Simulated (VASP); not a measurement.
The system is Rh (an interface model).

```xyz
12
Lattice="2.7076 0.0000 0.0000 -1.3538 2.3449 0.0000 0.0000 0.0000 26.5492" Properties=species:S:1:pos:R:3 pbc="T T T"
Rh   -1.3538    2.3449    0.0000
Rh    0.0000    1.5633    2.2184
Rh    1.3538    0.7816    4.4229
Rh    2.7076    0.0000    6.6373
Rh    0.0000    1.5633    8.8517
Rh    1.3538    0.7816   11.0562
Rh    2.7076    0.0000   13.2746
Rh    1.3538    0.7816   15.4929
Rh    0.0000    1.5633   17.6975
Rh    2.7076    0.0000   19.9119
Rh    1.3538    0.7816   22.1262
Rh    0.0000    1.5633   24.3308
```

The cell was built by a generator and needn't be a form met in nature.

Base run:

- Program: VASP 6.6.1
- Functional: PBE
- Potentials or basis: VASP PAW PBE potentials, release 64 (Rh_pv)
- Cutoff: 520 eV
- k mesh: 29 × 29 × 5
- Occupations: methfessel-paxton, width 0.1 eV
- Spin: no spin polarisation

Its results: band gap on the k mesh none (metal or under the smearing width); pressure 0.1 GPa; largest force 0.004 eV/Å.

**Question.** After a change of settings the same cell gave: band gap on the k mesh none (metal or under the smearing width); pressure 0.6 GPa; largest force 0.034 eV/Å. Which change was it?
A. k mesh from 29 × 29 × 5 to 20 × 20 × 3; occupations from methfessel-paxton, width 0.1 eV to gaussian, width 0.6 eV
B. k mesh from 29 × 29 × 5 to 6 × 6 × 1
C. k mesh from 29 × 29 × 5 to 20 × 20 × 3; dispersion from none to D3(BJ)

**Answer.** B.

Caveats: some runs use coarse meshes.

Not every run made on this cell is shown here.

Wall time of the runs with 12 atoms in the input: PBE+D3(BJ) single point, 7.5 min; PBE single point (4 runs), 60 s to 22 min each. They ran on 4 MPI ranks of Intel Xeon Platinum 8375C (Ice Lake). Launch command: `mpirun -np 4 vasp_std > vasp.out`. This isn't a like-for-like benchmark. The hosts were shared with other jobs.
